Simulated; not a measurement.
LaAg: energy above given cell and pressure against volume ratio

All results are calculated. Plane-wave density functional theory, PAW datasets, Gaussian smearing 0.05 eV: equation of state, the given zero-pressure cell scaled in volume with shape and atoms relaxed.

The cell before it is scaled or strained (space group Pm-3m, No. 221):
```
cell vectors (Å)
   3.8648     0.0000     0.0000
   0.0000     3.8648     0.0000
   0.0000     0.0000     3.8648
atoms (fractions of the cell vectors)
La  0.00000  0.00000  0.00000
Ag  0.50000  0.50000  0.50000
```

Settings of every row: functional revPBE; exact exchange fraction 0; fraction rule fixed; exchange screening 0 Å⁻¹; dispersion none; spin treatment none; moment partition spheres; spin axis none; wave cutoff 420 eV; k mesh 8x8x8.

Atom hubbard u: 0 on all atoms.

Limits: no spin-orbit coupling, which matters for these elements.

```csv
row,volume ratio,V (Å³/atom),energy above given cell (meV per atom),pressure (GPa)
1,0.96,27.71,?,?
2,0.98,28.287,1.61,0.95
3,1,28.865,0,-0.03
4,1.02,29.442,1.76,-0.91
5,1.04,30.019,6.53,-1.71
```

Question: what energy above given cell and pressure should row 1 give?

Worked fit of energy above given cell. Take u = (V_r/V)^(2/3) − 1 with V_r = 29.154 Å³ an atom, which is twice the finite (Eulerian) strain; such expansions in the strain, on which the Birch-Murnaghan equation of state is built, carry the rest volume and the bulk modulus. The shown rows have u = 0.02033, 0.00666, -0.00653, -0.0193. Least squares give energy above given cell = 0.484 − 133.82 × u + 9302.8 × u² meV per atom; a straight line predicts inner rows, each left out in turn, worse (root mean square 2.3 against 0.012 meV per atom). The rows lie off it by 0.00, -0.01, 0.01, 0.00. The withheld row has u = 0.03445, so the fit gives 0.484 − 133.82 × (0.03445) + 9302.8 × (0.03445)² = 6.91 meV per atom.

The calculation gave 7 meV per atom. The fit lies 0.09 meV per atom (1.3 % of the value, 1.3 % of the column's range) below it; its largest miss of a shown row is 0.01 meV per atom. This row lies beyond the range of the fit.

Worked fit of pressure. Take u = (V_r/V)^(2/3) − 1 with V_r = 29.154 Å³ an atom, which is twice the finite (Eulerian) strain; such expansions in the strain, on which the Birch-Murnaghan equation of state is built, carry the rest volume and the bulk modulus. The shown rows have u = 0.02033, 0.00666, -0.00653, -0.0193. Least squares give pressure = −0.482 + 66.92 × u + 171.5 × u² GPa; a straight line predicts inner rows, each left out in turn, worse (root mean square 0.043 against 0.0033 GPa). All shown rows lie on it to the printed digit. The pressure vanishes at u = 0.0071, or V = 28.85 Å³ an atom, and there the bulk modulus with shape and atoms relaxed is B = −V dP/dV = (2/3)(1 + u) dP/du = 46.6 GPa. The withheld row has u = 0.03445, so the fit gives −0.482 + 66.92 × (0.03445) + 171.5 × (0.03445)² = 2.03 GPa.

The calculation gave 2.05 GPa. The fit lies 0.02 GPa (0.53 % of the column's range) below it; its largest miss of a shown row is 0.00 GPa. This row lies beyond the range of the fit.

Timing: 5 of the runs behind this (revPBE single point; inputs of 2 atoms) needed 0.82 to 0.89 s of wall time each (median 0.83 s), on 4 threads of Arm Neoverse V1. Launch command: `dft run input.yaml --threads 4 --pin off --max-ram 6144MiB --backend cpu --events-out ev --progress --plain --runs-dir out`. The hosts were shared with other jobs. The program was a development build.
